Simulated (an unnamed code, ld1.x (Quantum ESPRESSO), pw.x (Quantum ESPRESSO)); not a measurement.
# Ag: one change to the RRKJ potential, in the atom and in the fcc crystal

```json
{
 "Element": "silver (Ag)",
 "Generator": "ld1.x (Quantum ESPRESSO) 7.5",
 "Type": "norm-conserving RRKJ (Kleinman–Bylander form)",
 "Functional": "PBE",
 "Relativity": "scalar-relativistic",
 "Frozen core": "[Kr]",
 "Valence charge": "11",
 "Reference configuration": "4d10 5s1 5p0",
 "Partial waves": "5s (bound): rc 2.35 bohr; 5p (bound, empty): rc 3.70 bohr; 4d (bound): rc 2.00 bohr",
 "Local potential": "all-electron potential smoothed inside 2.40 bohr (lloc = -2)",
 "Core correction": "none",
 "rho0": "0.01"
}
```

Change: local potential all-electron potential smoothed inside 3.20 bohr (lloc = -2).

Cutoffs, loose and tight: the cutoffs (Ry, on a coarse ladder) from which the occupation-weighted sum of valence levels, in a spherical-Bessel basis at the reference potential, stays within 10 and 1 mRy of its value at 400 Ry. They do not see the model core or the augmentation charge, which bear on the density cutoff. Test errors are all-electron minus pseudo excitation energies from the reference, over the configurations 4d10 5s0 5p0; 4d9 5s0 5p0; 4d8 5s0 5p0; 4d9 5s2 5p0; 4d10 5s0.5 5p0; 4d9 5s1 5p1; 4d10 5s0 5p1; variants that change the core or the reference have their own tests.

Crystal test: fcc Ag in pw.x 7.5, no spin, 14³ k-points, Fermi–Dirac smearing 0.01 Ry, cutoffs set for each file from its atomic test. The reference is all-electron LAPW (unnamed code) with the same functional, mesh and smearing; V0 and B0 come from Birch–Murnaghan fits to the pressures at five volumes. Errors are pseudo minus all-electron; Δ is the rms difference of the E(V) curves that follow from these fits, minima aligned, over ±6 % about the mean V0. Mesh and smearing are coarse, so the numbers serve the comparison and aren't converged zero-temperature values; the lattice is a test structure that the element need not adopt.

All-electron: a0 = 4.149 Å (V0 = 17.85 Å³/atom), B0 = 90.5 GPa.

Does the change bring the crystal closer to the all-electron result?

The mean pressure error goes from +1.24 to -35.87 GPa, so the change moves the solid further from the all-electron pressures.

| quantity | base | changed |
| --- | --- | --- |
| outcome (atom) | generated | generated |
| cutoff, loose (atom) | 40 Ry | 40 Ry |
| cutoff, tight (atom) | 60 Ry | 60 Ry |
| bound ghosts (atom) | none | s |
| largest test error (meV) (atom) | -278 | -624 |
| cutoffs in pw.x (Ry) | 75/300 | 75/300 |
| a0 (Å) | 4.167 | – |
| a0 error (%) | +0.44 | – |
| B0 error (%) | -0.5 | – |
| Δ (meV/atom) | 4.7 | – |
| mean pressure error (GPa) | +1.24 | -35.87 |

A dash: not determined, or the minimum lies outside the volumes sampled.

Base: The largest radius (3.70 bohr) exceeds half the bond length (2.77 bohr), so the spheres overlap, which is one possible source of error among others. Changed file: The largest radius (3.70 bohr) exceeds half the bond length (2.77 bohr), so the spheres overlap, which is one possible source of error among others. This is a poor potential for the solid. Note: ghost state, extra bound levels that the all-electron valence spectrum of the same l lacks: s at -1114.5 eV. A true bound ghost makes a file unfit for plane-wave use. The atomic cutoffs weigh occupied waves only.

Of two of the runs behind this, the shorter took 1.3 s of wall time and the longer 1.9 s, on one thread of Arm Neoverse V2. The machines were shared with other jobs, which can slow a run.
